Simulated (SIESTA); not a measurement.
The system is HRh2.

```
H Rh
1.0
     3.64955    0.00000    0.00000
     0.00000    3.64955    0.00000
     0.00000    0.00000    2.40416
H Rh
1 2
Direct
  0.00000 0.00000 0.00000
  0.00000 0.50000 0.50000
  0.50000 0.00000 0.50000
```

The cell was built by a generator and needn't be a form met in nature.

```yaml
Program: SIESTA 5.4.2
Task: relaxation of cell and atoms
Functional: BP86
Potentials_or_basis: PseudoDojo 0.4 standard (PBE files, fully relativistic)
Basis: SZ (energy shift 0.002 Ry)
Grid_cutoff: 800 Ry
Energy_shift: 0.002 Ry
k_mesh: 5 × 5 × 8
Occupations: fermi-dirac, width 0.05 eV
Spin: non-collinear spin, ferromagnetic start, spin-orbit coupling
Starting_moments: "[[0.0, 0.0, 0.0], [0.346, 0.346, 0.346], [0.346, 0.346, 0.346]] μB"
```

At the start: pressure 32.1 GPa; volume 10.67 Å³/atom.

Q: Where does the relaxation end?

A: Over 7 steps the energy falls by 182.8 meV/atom and the volume is 12.10 Å³/atom (+13.3 %); space group P4/mmm (No. 123, to 0.05 Å); moment 0.00 μB per cell.

Step by step:
```
step  energy change (eV)  largest force (eV/Å)  pressure (GPa)  volume (Å³)
   1              0.0000                0.0000           32.11        32.02
   2             -0.1281                0.0000           26.92        32.53
   3             -0.5178                0.0000            3.37        35.66
   4             -0.5123                0.0000            3.46        35.66
   5             -0.5464                0.0000            1.18        36.05
   6             -0.5483                0.0000            0.33        36.23
   7             -0.5484                0.0000            0.03        36.29
```

Final structure:
```yaml
crystal:
  lattice:
    - [3.70601, 0.00000, 0.00000]
    - [0.00000, 3.70601, 0.00000]
    - [0.00000, 0.00000, 2.64233]
  atoms:
    - { symbol: H, position: [0.00000, 0.00000, 0.00000] }
    - { symbol: Rh, position: [0.00000, 0.50000, 0.50000] }
    - { symbol: Rh, position: [0.50000, 0.00000, 0.50000] }
```

Caveat: the basis has no polarisation orbitals; the potentials were made for another functional, which shifts forces and pressure; the basis of atomic orbitals isn't converged, which shifts pressures, moduli and gaps.

Run time: the BP86 cell relaxation with spin-orbit coupling behind this (3 atoms in its input) took 4.3 min on one thread of AMD EPYC 7B13 (Zen 3). Command: `siesta < HRh2.fdf > HRh2.out 2>&1`. The host was shared, so the time is rough.
